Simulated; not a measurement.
## Notes on YBRh3

```
Y Rh B
1.0
     4.02177    0.00000    0.00000
     0.00000    4.02177    0.00000
     0.00000    0.00000    4.02177
Y Rh B
1 3 1
Direct
  0.00000 0.00000 0.00000
  0.00000 0.50000 0.50000
  0.50000 0.00000 0.50000
  0.50000 0.50000 0.00000
  0.50000 0.50000 0.50000
```

Single point with PBE, no spin polarisation. Cutoff 420 eV, PAW datasets, 8×8×8 Γ-centred k mesh, fermi-dirac filling (width 0.1 eV).

Charges: Bader charges in e: Y +1.60, B +0.01, Rh -0.54. In the mean Y gives up most and Rh takes most.
Formation energy: -0.62 eV an atom against the elements' usual phases (free molecules for gases, crystals otherwise, with no correction for O₂ or N₂), so it is bound against them; other compounds may still compete. Relaxing would lower it.
Electronic structure: It is a metal, with about 3.1 states/eV a cell as the mean within 0.25 eV of the Fermi level, mostly Rh d (93 %).
Stress: The pressure is 32.0 GPa (compression positive), so with the atoms held at these fractions the cell would first expand.

Origin: a known structure type with other elements, at an estimated volume, so it need not be a known compound. Caveats: many states at the Fermi level without spin polarisation, so a magnetic state may lie lower; atoms or cell far from equilibrium.

Time and hardware: the run behind this (5 atoms in its input) took 46 s (wall time) on one thread (processor not recorded). The program was a development build.
